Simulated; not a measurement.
Structure search for Al2BAs3

All numbers below come from DFT PBE, scalar-relativistic, plane waves, PAW. Settings: cutoff 420 eV, Γ-centred meshes spaced at most about 0.3 Å⁻¹ (2π included), Gaussian smearing. No spin polarisation.

Formation energies are uncorrected and refer to the elements' standard structures at the same level.

All energies are static (0 K, no zero-point motion). Only the structures computed here compete, so a lower one can exist. Kohn–Sham gaps at this level usually fall short of measured ones. The reference form of As is held partly by dispersion forces, which this level lacks.

Invented guesses were relaxed alike, and ends that match in structure were merged. ΔE counts from the first row. Coordination counts As atoms around Al and B (those within 1.25 times the shortest such distance or 1.15 times the sum of covalent radii; a plus sign parts nearer from farther groups). The ends were matched against large subsets of the Crystallography Open Database and the Materials Project, so a missing match doesn't prove that a structure is unreported.

| # | reached from | type and space group | atoms | Å³/atom | coordination | ΔE (meV/atom) | gap on mesh (eV) | in databases |
| --- | --- | --- | --- | --- | --- | --- | --- | --- |
| 1 | Al and B ordered on zinc blende sites | I-4m2 (No. 119) | 6 | 20.1 | Al 4, B 4 | 0 | 0.84 | no match |
| 2 | Al and B ordered on zinc blende sites | P3m1 (No. 156) | 6 | 20.3 | Al 4, B 1+3 | 18 | 0.34 | no match |
| 3 | Al and B ordered on wurtzite sites | P6_3mc (No. 186) | 12 | 20.3 | Al 4, B 1+3 | 30 | 0.19 | no match |

The lowest: Space group I-4m2 (No. 119), tetragonal, a = 3.799 Å, c = 16.744 Å. Al is surrounded by 4 As at 2.43–2.44 Å; around B lie 4 As at 2.22 Å; As on a site of symmetry 2mm has 2 B at 2.22 Å and 2 Al at 2.44 Å; around As on a site of symmetry -4m2 lie 4 Al at 2.43 Å. Its energy over the elements is −0.152 eV/atom. It lies below the elements, which doesn't yet make it stable against other compounds or structures. An observed structure of this formula, if there is one, may be missing.

```xyz
6
Lattice="-1.8993 1.8993 8.3719 1.8993 -1.8993 8.3719 1.8993 1.8993 -8.3719" Properties=species:S:1:pos:R:3 pbc="T T T"
Al    0.0000    0.0000    5.6957
Al    0.0000    0.0000   11.0481
B     0.0000    0.0000    0.0000
As    1.8993    0.0000    7.2312
As    0.0000    1.8993    4.1859
As    1.8993    0.0000    1.1407
```

The second: Space group P3m1 (No. 156), trigonal, a = 3.839 Å, c = 9.563 Å. Around Al on its first site lie 4 As at 2.41–2.49 Å; around Al on its second site lie 4 As at 2.41–2.46 Å; around B lie 1 As at 2.08 Å and 3 As at 2.31 Å; As on its first site has 3 B at 2.31 Å and 1 Al at 2.49 Å; 2 more sites not described. Counting As atoms around Al and B, the first has Al 4, B 4 and the second has Al 4, B 1+3. Shaken at random and relaxed again, row 1 came back. Shaken at random and relaxed again, row 2 came back. Cells without such a test can be saddle points.

Space group P3m1 (No. 156). a = 3.839 Å, b = 3.839 Å, c = 9.563 Å, α = 90.00°, β = 90.00°, γ = 120.00°
| atom | site | symmetry | x | y | z |
| --- | --- | --- | --- | --- | --- |
| Al | 1b | 3m. | 0.3333 | 0.6667 | 0.9885 |
| Al | 1c | 3m. | 0.6667 | 0.3333 | 0.3438 |
| B | 1a | 3m. | 0.0000 | 0.0000 | 0.6602 |
| As | 1b | 3m. | 0.3333 | 0.6667 | 0.7285 |
| As | 1a | 3m. | 0.0000 | 0.0000 | 0.4422 |
| As | 1c | 3m. | 0.6667 | 0.3333 | 0.0868 |

Some candidate types were left out of the draw beforehand, so a known form may be missing.
